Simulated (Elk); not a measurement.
# Core levels through a slab: Lu (0001), 4 layers

The slab, cut from the hcp crystal, was relaxed on PAW files and then solved with all electrons (bulk row: 9×9×5 mesh):

```
CELL_PARAMETERS angstrom
3.50647 0.00000 0.00000
-1.75324 3.03670 0.00000
0.00000 0.00000 21.21310
ATOMIC_POSITIONS crystal
Lu 0.83333 0.16667 0.30811
Lu 0.16667 0.83333 0.43488
Lu 0.83333 0.16667 0.56512
Lu 0.16667 0.83333 0.69189
```

Level of theory: DFT with PBE, scalar-relativistic, in Elk 11.2.3 (with local patches); a Γ-centred 9×9×1 k mesh, Fermi–Dirac smearing of 0.08 eV, R·Kmax = 7, lmax = 8, sphere radii Lu 2.79 bohr, no spin polarisation. all-electron APW+lo with Dirac cores.

Spin–orbit coupling is left out of the bands (the Dirac cores keep it), which matters for the heavy atoms. Elk's basis wasn't converged run by run.

Kohn–Sham Lu 3d5/2 levels count as depth below the Fermi level.

```json
{"atom": "Lu1", "height (Å)": "0.00", "level (eV)": "1556.57", "sphere charge (e)": "69.126"}
{"atom": "Lu2", "height (Å)": "2.69", "level (eV)": "1555.96", "sphere charge (e)": "69.193"}
{"atom": "bulk", "height (Å)": "–", "level (eV)": "1556.08", "sphere charge (e)": "69.186"}
```

**Question.** What work function follows from the Coulomb potential in the vacuum?

**Answer.** 3.48 eV.

**Question.** With half a 3d5/2 hole on the outer or on the middle atom of every cell, what is the shift of the outer atom?

**Answer.** +0.53 eV (transition-state eigenvalues; 1580.08 against 1579.55 eV), where the ground-state levels alone give +0.61 eV. The difference, -0.07 eV, is the final state's part, for a whole layer of holes. The hole is shared by both spins, which puts the absolute values above those of a spin-polarised hole, and the one-sided hole has no dipole correction.

Run times: 4 timed runs behind this (inputs of 2 to 4 atoms) needed 8 s to 2.2 min of wall time each, on 2 threads of Arm Neoverse V2. Launch command: `OMP_NUM_THREADS=2 elk`. The hosts were shared with other jobs.
